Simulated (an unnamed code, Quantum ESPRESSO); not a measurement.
# Gate doping of H-SiC-F chair, 1 layer, part 3 of 7

How rigid are the bands of H-SiC-F chair, 1 layer under field-effect doping?

Quantum ESPRESSO 7.5; plane-wave DFT, PBE, GBRV ultrasoft pseudopotentials; geometry by the unnamed code with PAW datasets.

So far. Step 3 (Self-consistent run: neutral sheet, no gate): The run needed 17 iterations to bring the estimated error under 1e-07 Ry.

**6. Bands along a path: neutral sheet, no gate**

The density is frozen and the levels are solved along a path.

File g0.bands.in:

```
&control
  prefix = 'g0.bands'
  outdir = './out'
  pseudo_dir = './pseudo'
  calculation = 'bands'
  tefield = .true.
  dipfield = .true.
/
&system
  ibrav = 0
  nat = 4
  ntyp = 4
  ecutwfc = 40
  ecutrho = 200
  occupations = 'smearing'
  smearing = 'fd'
  degauss = 0.004
  edir = 3
  emaxpos = 0.216586
  eopreg = 0.01
  eamp = 0.0
  nbnd = 14
/
&electrons
  conv_thr = 1e-07
  mixing_beta = 0.4
  electron_maxstep = 120
  mixing_mode = 'local-TF'
/
ATOMIC_SPECIES
  F   18.9984  f_pbe_v1.4.uspp.F.UPF
  C   12.0110  c_pbe_v1.2.uspp.F.UPF
  Si  28.0850  si_pbe_v1.uspp.F.UPF
  H   1.0080  h_pbe_v1.4.uspp.F.UPF
CELL_PARAMETERS angstrom
  3.15849095513818 0.00000000000000 0.00000000000000
  -1.57924547756909 2.73533340477304 0.00000000000000
  0.00000000000000 0.00000000000000 25.37333333330000
ATOMIC_POSITIONS crystal
  F   0.666666666667 0.333333333333 0.430566675287
  C   0.666666666667 0.333333333333 0.486838501504
  Si  0.333333333333 0.666666666667 0.509982429031
  H   0.333333333333 0.666666666667 0.569065363178
K_POINTS crystal_b
4
  0.0000000000 0.0000000000 0.0000000000 14
  0.5000000000 0.0000000000 0.0000000000 14
  0.3333333333 0.3333333333 0.0000000000 14
  0.0000000000 0.0000000000 0.0000000000 1
```

The run is started by

```sh
$ cp -r out/g0.save out/g0.bands.save
$ cp out/g0.xml out/g0.bands.xml
$ OMP_NUM_THREADS=1 mpirun -n 2 pw.x -nk 2 -in g0.bands.in > g0.bands.out
```

The program printed:

```text
[banner, memory and clock lines left out]
Program PWSCF v.7.5 starts

          URL

     Presently no symmetry can be used with electric field

     Atomic positions and unit cell read from directory:
     ./out/g0.bands.save/

     G-vector sticks info

     bravais-lattice index     =            0
     lattice parameter (alat)  =       5.9687  a.u.
     unit-cell volume          =    1479.3265 (a.u.)^3
     number of atoms/cell      =            4
     number of atomic types    =            4
     number of electrons       =        16.00
     number of Kohn-Sham states=           14
     kinetic-energy cutoff     =      40.0000  Ry
     charge density cutoff     =     200.0000  Ry
     Exchange-correlation=  SLA  PW   PBX  PBC
                           (   1   4   3   4   0   0   0)

     celldm(1)=   5.968683  celldm(2)=   0.000000  celldm(3)=   0.000000
     celldm(4)=   0.000000  celldm(5)=   0.000000  celldm(6)=   0.000000

     crystal axes: (cart. coord. in units of alat)
               a(1) = (   1.000000   0.000000   0.000000 )
               a(2) = (  -0.500000   0.866025   0.000000 )
               a(3) = (   0.000000   0.000000   8.033372 )

     reciprocal axes: (cart. coord. in units 2 pi/alat)
               b(1) = (  1.000000  0.577350 -0.000000 )
               b(2) = (  0.000000  1.154701  0.000000 )
               b(3) = (  0.000000 -0.000000  0.124481 )

     PseudoPot. # 1 for F  read from file:
     ./pseudo/f_pbe_v1.4.uspp.F.UPF
     Pseudo is Ultrasoft, Zval =  7.0
     Generated by new atomic code, or converted to UPF format
     Using radial grid of  799 points,  4 beta functions with:
                l(1) =   0
                l(2) =   0
                l(3) =   1
                l(4) =   1
     Q(r) pseudized with  8 coefficients,  rinner =    0.950   0.950   0.950

     PseudoPot. # 2 for C  read from file:
     ./pseudo/c_pbe_v1.2.uspp.F.UPF
     Pseudo is Ultrasoft + core correction, Zval =  4.0
     Generated by new atomic code, or converted to UPF format
     Using radial grid of  721 points,  4 beta functions with:
                l(1) =   0
                l(2) =   0
                l(3) =   1
                l(4) =   1
     Q(r) pseudized with  8 coefficients,  rinner =    1.100   1.100   1.100

     PseudoPot. # 3 for Si read from file:
     ./pseudo/si_pbe_v1.uspp.F.UPF
     Pseudo is Ultrasoft + core correction, Zval =  4.0
     Generated by new atomic code, or converted to UPF format
     Using radial grid of  899 points,  6 beta functions with:
                l(1) =   0
                l(2) =   0
                l(3) =   1
                l(4) =   1
                l(5) =   2
                l(6) =   2
     Q(r) pseudized with  8 coefficients,  rinner =    0.900   0.900   0.900
                                                       0.900   0.900

     PseudoPot. # 4 for H  read from file:
     ./pseudo/h_pbe_v1.4.uspp.F.UPF
     Pseudo is Ultrasoft, Zval =  1.0
     Generated by new atomic code, or converted to UPF format
     Using radial grid of  615 points,  2 beta functions with:
                l(1) =   0
                l(2) =   0
     Q(r) pseudized with  8 coefficients,  rinner =    0.700

     atomic species   valence    mass     pseudopotential
     F                 7.00    18.99840     F ( 1.00)
     C                 4.00    12.01100     C ( 1.00)
     Si                4.00    28.08500     Si( 1.00)
     H                 1.00     1.00800     H ( 1.00)

     No symmetry found

   Cartesian axes

     site n.     atom                  positions (alat units)
         1        F      tau(   1) = (   0.5000000   0.2886751   3.4589023  )
         2        C      tau(   2) = (   0.5000000   0.2886751   3.9109549  )
         3        Si     tau(   3) = (  -0.0000000   0.5773503   4.0968787  )
         4        H      tau(   4) = (  -0.0000000   0.5773503   4.5715139  )

     number of k points=    43  Fermi-Dirac smearing, width (Ry)=  0.0040
                       cart. coord. in units 2pi/alat
        k(    1) = (   0.0000000   0.0000000   0.0000000), wk =   0.0465116
        k(    2) = (   0.0357143   0.0206197   0.0000000), wk =   0.0465116
        k(    3) = (   0.0714286   0.0412393   0.0000000), wk =   0.0465116
        k(    4) = (   0.1071429   0.0618590   0.0000000), wk =   0.0465116
        k(    5) = (   0.1428571   0.0824786   0.0000000), wk =   0.0465116
        k(    6) = (   0.1785714   0.1030983   0.0000000), wk =   0.0465116
        k(    7) = (   0.2142857   0.1237179   0.0000000), wk =   0.0465116
        k(    8) = (   0.2500000   0.1443376   0.0000000), wk =   0.0465116
        k(    9) = (   0.2857143   0.1649572   0.0000000), wk =   0.0465116
        k(   10) = (   0.3214286   0.1855769   0.0000000), wk =   0.0465116
        k(   11) = (   0.3571429   0.2061965   0.0000000), wk =   0.0465116
        k(   12) = (   0.3928571   0.2268162   0.0000000), wk =   0.0465116
        k(   13) = (   0.4285714   0.2474358   0.0000000), wk =   0.0465116
        k(   14) = (   0.4642857   0.2680555   0.0000000), wk =   0.0465116
        k(   15) = (   0.5000000   0.2886751   0.0000000), wk =   0.0465116
        k(   16) = (   0.4880952   0.3092948   0.0000000), wk =   0.0465116
        k(   17) = (   0.4761905   0.3299144   0.0000000), wk =   0.0465116
        k(   18) = (   0.4642857   0.3505341   0.0000000), wk =   0.0465116
        k(   19) = (   0.4523810   0.3711537   0.0000000), wk =   0.0465116
        k(   20) = (   0.4404762   0.3917734   0.0000000), wk =   0.0465116
        k(   21) = (   0.4285714   0.4123930   0.0000000), wk =   0.0465116
        k(   22) = (   0.4166667   0.4330127   0.0000000), wk =   0.0465116
        k(   23) = (   0.4047619   0.4536324   0.0000000), wk =   0.0465116
        k(   24) = (   0.3928571   0.4742520   0.0000000), wk =   0.0465116
        k(   25) = (   0.3809524   0.4948717   0.0000000), wk =   0.0465116
        k(   26) = (   0.3690476   0.5154913   0.0000000), wk =   0.0465116
        k(   27) = (   0.3571429   0.5361110   0.0000000), wk =   0.0465116
        k(   28) = (   0.3452381   0.5567306   0.0000000), wk =   0.0465116
        k(   29) = (   0.3333333   0.5773503   0.0000000), wk =   0.0465116
        k(   30) = (   0.3095238   0.5361110   0.0000000), wk =   0.0465116
        k(   31) = (   0.2857143   0.4948717   0.0000000), wk =   0.0465116
        k(   32) = (   0.2619048   0.4536324   0.0000000), wk =   0.0465116
        k(   33) = (   0.2380952   0.4123930   0.0000000), wk =   0.0465116
        k(   34) = (   0.2142857   0.3711537   0.0000000), wk =   0.0465116
        k(   35) = (   0.1904762   0.3299144   0.0000000), wk =   0.0465116
[...]
k = 0.0714 0.0412 0.0000 (  6245 PWs)   bands (ev):

   -27.9782 -16.9370 -11.3565  -8.2413  -8.1046  -7.8908  -4.1314  -3.8951
    -0.9240   0.7963   1.2235   1.6847   2.3648   2.9318

          k = 0.1071 0.0619 0.0000 (  6253 PWs)   bands (ev):

   -27.9677 -16.8493 -11.3279  -8.3925  -8.1376  -7.8543  -4.4573  -3.9900
    -0.7350   0.9201   1.3502   1.8092   2.4738   2.7281

          k = 0.1429 0.0825 0.0000 (  6273 PWs)   bands (ev):

   -27.9536 -16.7276 -11.2922  -8.5802  -8.1815  -7.8268  -4.8233  -4.1075
    -0.5339   1.0539   1.5218   1.9630   2.4566   2.7308

          k = 0.1786 0.1031 0.0000 (  6271 PWs)   bands (ev):

   -27.9368 -16.5730 -11.2547  -8.8006  -8.2341  -7.8126  -5.1877  -4.2370
    -0.3483   1.1588   1.7346   2.1033   2.4218   2.9311

          k = 0.2143 0.1237 0.0000 (  6284 PWs)   bands (ev):

   -27.9179 -16.3872 -11.2233  -9.0463  -8.2925  -7.8188  -5.5165  -4.3692
    -0.2082   1.2176   1.9806   2.2003   2.5651   3.1782

          k = 0.2500 0.1443 0.0000 (  6292 PWs)   bands (ev):

   -27.8979 -16.1726 -11.2111  -9.3034  -8.3539  -7.8540  -5.7833  -4.4968
    -0.1440   1.2725   2.1458   2.3796   2.8182   3.4580

          k = 0.2857 0.1650 0.0000 (  6294 PWs)   bands (ev):

   -27.8778 -15.9328 -11.2377  -9.5488  -8.4150  -7.9228  -5.9725  -4.6143
    -0.1599   1.3368   2.1347   2.7285   3.1472   3.7801

          k = 0.3214 0.1856 0.0000 (  6292 PWs)   bands (ev):

   -27.8587 -15.6733 -11.3268  -9.7515  -8.4728  -8.0204  -6.0848  -4.7179
    -0.2243   1.3006   2.1716   3.1504   3.5437   4.1561

          k = 0.3571 0.2062 0.0000 (  6282 PWs)   bands (ev):

   -27.8415 -15.4027 -11.4913  -9.8871  -8.5245  -8.1325  -6.1354  -4.8050
    -0.2989   1.1020   2.3782   3.6274   3.9980   4.5814

          k = 0.3929 0.2268 0.0000 (  6284 PWs)   bands (ev):

   -27.8270 -15.1351 -11.7132  -9.9566  -8.5675  -8.2411  -6.1464  -4.8740
    -0.3585   0.8430   2.6853   4.1544   4.4972   5.0236

          k = 0.4286 0.2474 0.0000 (  6298 PWs)   bands (ev):

   -27.8162 -14.8942 -11.9451  -9.9822  -8.5997  -8.3304  -6.1383  -4.9239
    -0.3925   0.6068   3.0169   4.7178   4.9869   5.3463

          k = 0.4643 0.2681 0.0000 (  6304 PWs)   bands (ev):

   -27.8094 -14.7176 -12.1258  -9.9874  -8.6197  -8.3890  -6.1270  -4.9540
    -0.4032   0.4413   3.2988   5.0237   5.4111   5.5346

          k = 0.5000 0.2887 0.0000 (  6316 PWs)   bands (ev):

   -27.8071 -14.6510 -12.1953  -9.9874  -8.6265  -8.4093  -6.1221  -4.9641
    -0.4037   0.3809   3.4187   4.9856   5.5336   6.0164

          k = 0.4881 0.3093 0.0000 (  6312 PWs)   bands (ev):

   -27.8068 -14.6473 -12.1910  -9.9862  -8.6404  -8.4070  -6.1230  -4.9893
    -0.3710   0.4002   3.4255   4.9798   5.4628   6.0330

          k = 0.4762 0.3299 0.0000 (  6326 PWs)   bands (ev):

   -27.8061 -14.6362 -12.1781  -9.9825  -8.6813  -8.4007  -6.1263  -5.0601
    -0.2815   0.4615   3.4459   4.9434   5.3159   6.0691

          k = 0.4643 0.3505 0.0000 (  6336 PWs)   bands (ev):

   -27.8049 -14.6179 -12.1568  -9.9768  -8.7470  -8.3918  -6.1337  -5.1641
    -0.1581   0.5749   3.4803   4.8116   5.2195   6.1171

          k = 0.4524 0.3712 0.0000 (  6338 PWs)   bands (ev):

   -27.8033 -14.5929 -12.1277  -9.9693  -8.8350  -8.3814  -6.1479  -5.2848
    -0.0284   0.7494   3.5288   4.5820   5.2117   6.1788

          k = 0.4405 0.3918 0.0000 (  6360 PWs)   bands (ev):

   -27.8014 -14.5616 -12.0915  -9.9608  -8.9427  -8.3700  -6.1733  -5.4051
     0.0915   0.9791   3.5925   4.3241   5.2448   6.2553

          k = 0.4286 0.4124 0.0000 (  6366 PWs)   bands (ev):

   -27.7992 -14.5249 -12.0493  -9.9525  -9.0659  -8.3583  -6.2142  -5.5094
     0.2013   1.2385   3.6730   4.0792   5.2964   6.3465

          k = 0.4167 0.4330 0.0000 (  6366 PWs)   bands (ev):

   -27.7968 -14.4836 -12.0024  -9.9462  -9.1988  -8.3467  -6.2725  -5.5879
     0.3072   1.4883   3.7730   3.8780   5.3576   6.4481

          k = 0.4048 0.4536 0.0000 (  6372 PWs)   bands (ev):

   -27.7943 -14.4391 -11.9528  -9.9451  -9.3331  -8.3361  -6.3441  -5.6390
     0.4145   1.6802   3.7450   3.9049   5.4220   6.5205

          k = 0.3929 0.4743 0.0000 (  6372 PWs)   bands (ev):

   -27.7919 -14.3931 -11.9031  -9.9546  -9.4569  -8.3270  -6.4205  -5.6679
     0.5264   1.7705   3.7090   4.0710   5.4813   6.4844

          k = 0.3810 0.4949 0.0000 (  6360 PWs)   bands (ev):

   -27.7896 -14.3478 -11.8566  -9.9818  -9.5558  -8.3202  -6.4924  -5.6816
     0.6448   1.7498   3.7519   4.2831   5.5237   6.4095

          k = 0.3690 0.5155 0.0000 (  6390 PWs)   bands (ev):

   -27.7877 -14.3059 -11.8170 -10.0286  -9.6193  -8.3160  -6.5530  -5.6864
     0.7703   1.6482   3.8319   4.5299   5.5343   6.3491

          k = 0.3571 0.5361 0.0000 (  6402 PWs)   bands (ev):

   -27.7861 -14.2707 -11.7879 -10.0829  -9.6507  -8.3141  -6.5980  -5.6866
     0.9033   1.5048   3.9132   4.7737   5.5057   6.3275

          k = 0.3452 0.5567 0.0000 (  6416 PWs)   bands (ev):

   -27.7851 -14.2463 -11.7716 -10.1251  -9.6625  -8.3140  -6.6254  -5.6853
     1.0433   1.3477   3.9741   4.9568   5.4575   6.3433

          k = 0.3333 0.5774 0.0000 (  6420 PWs)   bands (ev):

   -27.7848 -14.2371 -11.7671 -10.1408  -9.6650  -8.3143  -6.6345  -5.6846
     1.1747   1.2083   3.9978   5.0218   5.4348   6.3613

          k = 0.3095 0.5361 0.0000 (  6400 PWs)   bands (ev):

   -27.7864 -14.2818 -11.7706 -10.0776  -9.6625  -8.3092  -6.6002  -5.6893
     0.9211   1.5035   3.8853   4.8772   5.4691   6.2132

          k = 0.2857 0.4949 0.0000 (  6380 PWs)   bands (ev):

   -27.7918 -14.4267 -11.7413  -9.9127  -9.6617  -8.2847  -6.5055  -5.7036
     0.7285   1.8261   3.5787   4.6234   5.4336   5.8459

          k = 0.2619 0.4536 0.0000 (  6352 PWs)   bands (ev):

   -27.8012 -14.6632 -11.6507  -9.7249  -9.6256  -8.2320  -6.3662  -5.7183
     0.6147   2.1311   3.1941   4.3394   5.1155   5.2253

          k = 0.2381 0.4124 0.0000 (  6352 PWs)   bands (ev):

   -27.8148 -14.9595 -11.5153  -9.6853  -9.4030  -8.1522  -6.2077  -5.7046
     0.5610   2.3142   2.8896   4.0391   4.4798   4.7886

          k = 0.2143 0.3712 0.0000 (  6338 PWs)   bands (ev):

   -27.8322 -15.2817 -11.3735  -9.6442  -9.1443  -8.0548  -6.0721  -5.6079
     0.5311   2.1518   2.8908   3.7165   3.8708   4.2520

          k = 0.1905 0.3299 0.0000 (  6318 PWs)   bands (ev):

   -27.8527 -15.6042 -11.2637  -9.5480  -8.8979  -7.9554  -5.9695  -5.4011
     0.4766   1.8647   2.8929   3.2742   3.5728   3.7308

          k = 0.1667 0.2887 0.0000 (  6302 PWs)   bands (ev):

   -27.8754 -15.9100 -11.2069  -9.3859  -8.6792  -7.8721  -5.8419  -5.1267
     0.3532   1.6374   2.6433   2.8199   3.2408   3.6641

          k = 0.1429 0.2474 0.0000 (  6284 PWs)   bands (ev):

   -27.8990 -16.1883 -11.2001  -9.1708  -8.4968  -7.8191  -5.6416  -4.8297
     0.1512   1.4841   2.2876   2.4951   2.8396   3.4453

          k = 0.1190 0.2062 0.0000 (  6306 PWs)   bands (ev):

   -27.9222 -16.4317 -11.2265  -8.9293  -8.3527  -7.8005  -5.3553  -4.5412
    -0.1005   1.3474   1.9462   2.2963   2.5378   3.0964

          k = 0.0952 0.1650 0.0000 (  6292 PWs)   bands (ev):

   -27.9435 -16.6357 -11.2682  -8.6877  -8.2443  -7.8101  -4.9972  -4.2851
    -0.3680   1.1789   1.6571   2.0993   2.4759   2.8073

          k = 0.0714 0.1237 0.0000 (  6266 PWs)   bands (ev):

   -27.9616 -16.7970 -11.3119  -8.4672  -8.1669  -7.8382  -4.6011  -4.0782
    -0.6294   0.9951   1.4266   1.8864   2.5546   2.6584

          k = 0.0476 0.0825 0.0000 (  6232 PWs)   bands (ev):

   -27.9754 -16.9135 -11.3486  -8.2825  -8.1155  -7.8782  -4.2187  -3.9293
    -0.8671   0.8328   1.2578   1.7196   2.3997   2.8899

          k = 0.0238 0.0412 0.0000 (  6224 PWs)   bands (ev):

   -27.9840 -16.9840 -11.3727  -8.1437  -8.0864  -7.9268  -3.9251  -3.8406
    -1.0492   0.7207   1.1545   1.6148   2.2963   2.9834

          k = 0.0000 0.0000 0.0000 (  6217 PWs)   bands (ev):

   -27.9870 -17.0075 -11.3810  -8.0770  -8.0770  -7.9628  -3.8113  -3.8113
    -1.1211   0.6803   1.1197   1.5790   2.2609   2.9468

     XML data file, pseudopotentials, collected wavefunctions

[key lines of the parts left out:]
Dipole field          0.0019 Ry au,
```

Hardware: 2 MPI ranks of Arm Neoverse V2, shared host.

This step gave:

| Item | Value |
| --- | --- |
| valence top, on the run's zero | -3.811 eV |
| conduction bottom, on the run's zero | -1.121 eV |
| gap by band count | 2.690 eV |

Band numbers count within the set of bands kept for display. Electronic bands along the path, in eV, zero at the highest filled level of the SCF mesh; v1 is the highest filled band, c1 the lowest empty one:

```tsv
point	v4	v3	v2	v1	c1	c2	c3	c4
Γ	-4.26	-4.15	0.01	0.01	2.70	4.50	4.94	5.40
halfway	-4.54	-4.04	-1.97	-0.68	3.67	5.09	5.96	6.20
M	-4.81	-4.59	-2.31	-1.15	3.41	4.20	7.24	8.80
halfway	-5.38	-4.53	-2.46	-1.77	4.12	5.31	7.59	7.69
K	-5.85	-4.50	-2.82	-1.87	4.99	5.03	7.81	8.84
halfway	-4.86	-4.06	-2.02	-1.31	4.17	5.45	6.46	6.64
Γ	-4.26	-4.15	0.01	0.01	2.70	4.50	4.94	5.40
```

Along this path the valence top lies at Γ and the conduction bottom at Γ.

(Part 3 of 7 ends here.)

[Logs are printed without paths, hosts, clocks, repeated set-up lines and the standing remarks that a program may print on its own settings, such as how far it seeks lower states.]

[Hosts, paths, dates, database ids (printed as entryN), source tags and the programs' standing remarks are cut or masked in the printed files.]

[Maps of the electrostatic potential energy from the unnamed code leave out the sawtooth potential of an applied field or a dipole correction, so their vacuum need not be flat; planar profiles and work functions include it.]
